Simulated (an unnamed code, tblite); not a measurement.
# GaBi with GFN2-xTB from a Python script

These are simulated results from tblite 0.8.0, not measurements. The cell was built from a prototype and was relaxed with r2SCAN in plane waves (unnamed code). It may be hypothetical. It is a single sheet, repeated along a and b, with vacuum along c. All runs are without spin polarisation.

The sheet's in-plane cell has a = 4.460 Å, b = 4.460 Å (γ = 120.0°), and its outermost atoms lie 0.77 Å apart along the normal. Ga is surrounded by 3 Bi at 2.69 Å; Bi is surrounded by 3 Ga at 2.69 Å.

tblite solves periodic systems at the zone centre alone, so the script builds a cluster of 3×3×1 conventional cells (18 atoms), which folds in a coarse mesh of k points.

Input script:

```python
import json
from ase import Atoms
from ase.build import make_supercell
from ase.units import Bohr, GPa, Hartree
from tblite.interface import Calculator

atoms = Atoms(['Ga', 'Bi'],
              cell=[[4.459705, 0.0, -0.0], [-2.229852, 3.862218, 0.0], [-0.0, 0.0, 24.6]],
              scaled_positions=[[0.333333, 0.666667, 0.317749], [0.666667, 0.333333, 0.348918]],
              pbc=True)
cluster = make_supercell(atoms, [[3, 0, 0], [0, 3, 0], [0, 0, 1]])
calc = Calculator('GFN2-xTB', cluster.numbers, cluster.positions / Bohr, lattice=cluster.cell[:] / Bohr, periodic=cluster.pbc)
calc.set('temperature', 0.02 / Hartree)
calc.set('max-iter', 150)
res = calc.singlepoint()
levels = res.get('orbital-energies') * Hartree
nv = round(res.get('orbital-occupations').sum() / 2)
cells = len(cluster) // len(atoms)
out = {'energy_per_cell': res.get('energy') * Hartree / cells, 'homo': levels[nv - 1], 'lumo': levels[nv],
       'stress': (-res.get('virial') * Hartree / cluster.get_volume() / GPa).tolist(), 'charges': res.get('charges')[:len(atoms)].tolist(), 'electrons': 2 * nv / cells}
json.dump(out, open('results.json', 'w'))
for key, value in out.items():
    print(key, value)
```

Command: `python run.py`.

What it printed:

```
------------------------------------------------------------
  cycle        total energy    energy error   density error
------------------------------------------------------------
      1     -32.05660617997  -3.2111975E+01   3.1542804E-01
      2     -32.09574971199  -3.9143532E-02   1.4831472E-01
      3     -32.08953261889   6.2170931E-03   6.9679948E-02
      4     -32.11155883087  -2.2026212E-02   1.9246695E-02
      5     -32.11073323105   8.2559982E-04   2.4237407E-02
      6     -32.11181198340  -1.0787524E-03   2.2747437E-03
      7     -32.11181154625   4.3714962E-07   4.0690767E-04
      8     -32.11181302899  -1.4827397E-06   1.2547184E-04
      9     -32.11181304741  -1.8419335E-08   9.3367850E-05
     10     -32.11181306066  -1.3250379E-08   4.0712151E-05
     11     -32.11181306044   2.2824764E-10   2.5342924E-05
     12     -32.11181306333  -2.8910350E-09   8.4336814E-06
------------------------------------------------------------

energy_per_cell -97.08966013427663
homo -7.981126609773308
lumo -6.882951056409684
stress [[0.689822935249431, 1.2040632238893317e-05, -9.619259126850217e-06], [1.204063223892079e-05, 0.6898371876912126, 5.630737060696407e-06], [-9.619259126845771e-06, 5.630737060701832e-06, 0.19568575600882146]]
charges [-0.02319843837680921, 0.023200734050126126]
electrons 8.0
```

The cycle table is in hartree for the whole cluster, and the lines after it are in eV (the energy for one cell). The printed stress is in GPa and positive in compression, and the pressure is its mean diagonal, here averaged over the vacuum too.

GFN2-xTB gives a gap of 1.10 eV. On the same cell, plane-wave PBE (unnamed code, 6×6×1 k points and the special points) gives a gap of 0.16 eV and r2SCAN a gap of 0.44 eV; on shared hosts these took about 8.9 and 26 core-seconds on the 2-atom cell. Spin-orbit coupling, left out in all these runs, can cut or reorder the gap by tenths of an eV, up to about 1 eV with Pb or Bi. xTB was fitted to molecules, so gaps, charges and pressures of solids can be far off, and the gap also depends on the size of the cluster.

xTB was fitted mostly to molecules, and a small cluster samples few k points, so gaps, pressures and kinks along a curve can be far from a solid's.

Spin-orbit coupling is left out; in compounds of Pb, Bi, Tl or Hg it can lower a gap by up to about 1 eV, split its edges or invert the bands.
